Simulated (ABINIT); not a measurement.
A run of ABINIT 10.8.3 (patched build) is set up as follows.

File run.abi:

```
# Pseudopotentials
pp_dirpath "./"
pseudos "Ge.GGA_PBE-JTH.xml, Pd.GGA_PBE-JTH.xml"

# Structure
structure "poscar:POSCAR"
natom 2

# Plane-wave basis
ecut 22.0
pawecutdg 44.0
pawxcdev 0

# k points
kptopt 1
ngkpt 8 8 8
nshiftk 1
shiftk 0.0 0.0 0.0

# Exchange and correlation
ixc 11

# Bands and occupations
nband 20
occopt 3
tsmear 0.05 eV

# SCF cycle
nstep 100
tolvrs 1.0e-9

# Output
iomode 3
prtwf 0
prtden 0
prteig 0
prtebands 0
enunit 1
```

POSCAR

```
GePd
1.0
    3.1716700000      0.0000000000      0.0000000000
    0.0000000000      3.1716700000      0.0000000000
    0.0000000000      0.0000000000      3.1716700000
Ge Pd
1 1
Direct
    0.0000000000      0.0000000000      0.0000000000  Ge
    0.5000000000      0.5000000000      0.5000000000  Pd
```

Potentials or basis: JTH PAW PBE v2.0.

Run with:

```console
$ abinit run.abi > log 2>&1
```

(1) Predict the band gap on the k mesh.

(2) What does it give for the pressure?

Answers

(1) none (metal or under the smearing width).

(2) 0.1 GPa.

The PBE single point behind this (2 atoms in its input) took 62 s on one thread of Arm Neoverse V1. The host was shared with other jobs, which can slow a run.
